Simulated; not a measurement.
Single run: BaCrO3

Run with:

```bash
dft run input.yaml --threads 1 --pin off --max-ram 2560MiB --backend cpu --events-out ev --progress --plain --runs-dir out
```

Input:

```yaml
crystal:
  lattice:
    - [4.03657446, 0.0, 0.0]
    - [0.0, 4.03657446, 0.0]
    - [0.0, 0.0, 4.03657446]
  atoms:
    - { symbol: Cr, position: [0.5, 0.5, 0.5] }
    - { symbol: O, position: [0.5, 0.5, 0.0] }
    - { symbol: O, position: [0.0, 0.5, 0.5] }
    - { symbol: O, position: [0.5, 0.0, 0.5] }
    - { symbol: Ba, position: [0.0, 0.0, 0.0] }
  symmetry: { tolerance: 0.0003 }
kpoints:
  mp_grid: { grid: [5, 5, 5], shift: [0, 0, 0] }
magnetization:
  spin_polarized: false
scf:
  occupations: { method: gaussian, width: 0.0114 }
  mixing: { preconditioner: ldos }
  convergence: { dr2_threshold: 1.0e-05 }
hamiltonian:
  pseudopotentials: { kind: paw }
  xc: r2scan
basis:
  ecutwfc: 500
output:
  forces: true
  stress: true
  eigenvalues: true
accuracy: low
```

Origin of the cell: a known structure type with other elements, at an estimated volume, so it need not be a known compound.

Output (shortened):

```
SCF iter   1: F=—  HF=-11056.778759 eV  Δρ=2.62e-2  dr2=5.49e-1  dr2_τ=2.17e-1
SCF iter   2: F=—  HF=-11056.873338 eV  Δρ=1.87e-2  dr2=2.70e-1  dr2_τ=4.20e-3  defer=6
SCF iter   3: F=—  HF=-11056.864493 eV  Δρ=1.54e-2  dr2=1.78e-1  dr2_τ=3.44e-3  defer=6
SCF iter   4: F=—  HF=-11056.845995 eV  Δρ=5.33e-3  dr2=2.71e-2  dr2_τ=5.37e-4  defer=6
SCF iter   5: F=—  HF=-11056.844851 eV  Δρ=4.00e-3  dr2=1.16e-2  dr2_τ=2.84e-4  defer=6
SCF iter   6: F=—  HF=-11056.843049 eV  Δρ=4.05e-4  dr2=1.17e-4  dr2_τ=6.09e-6  defer=6
SCF iter   7: F=—  HF=-11056.843033 eV  Δρ=6.04e-5  dr2=2.43e-6  dr2_τ=2.10e-7
SCF iter   8: F=-11056.843033 eV  HF=-11056.843033 eV  Δρ=1.12e-5  dr2=7.23e-8  dr2_τ=7.81e-9
SCF 1 converged in 8 iterations: F = -11056.843033 eV  dr2 = 7.23e-8
SCF converged after 8 iterations
Free energy (F): -11056.843033 eV
Harris-Foulkes:  -11056.843033 eV  (|F-HF|=3.82e-8)
Internal energy: -11056.841824 eV  (E = F + TS)
E sigma→0 (E₀):  -11056.842428 eV
Entropy (-TS):   -0.001209 eV (-0.242 meV/atom)
[… 20 lines left out …]
  atom   2  O      0.000000    -0.000000    -0.000000
  atom   3  O      0.000000     0.000000     0.000000
  atom   4  O     -0.000000    -0.000000     0.000000
  atom   5  Ba    -0.000000     0.000000    -0.000000
  max |Σ_I F_I| component: 0.0 eV/Å
--- Stress (GPa, compression-positive) ---
      -17.205859      -0.000000       0.000000
        0.000000     -17.205859       0.000000
       -0.000000       0.000000     -17.205859
  P = ⅓ Tr σ = -17.2059 GPa (-172.059 kbar)
settings of this run that can trade accuracy for cost: accuracy: low. Do not mix this run's numbers with those of runs without the same settings; the input reference describes each key
```

Caveats: no spin polarisation, so a magnetic state may lie lower; settings drawn outside the advised range, so the result may not be the system's; the SCF threshold is loose for forces; the SCF threshold is looser than advised for a stress; the k mesh is coarse if the cell is a metal.

Time: 3.9 s on 1 thread of Arm Neoverse V1, with other jobs on the host, peak memory 0.38 GiB, from the program's own first density.
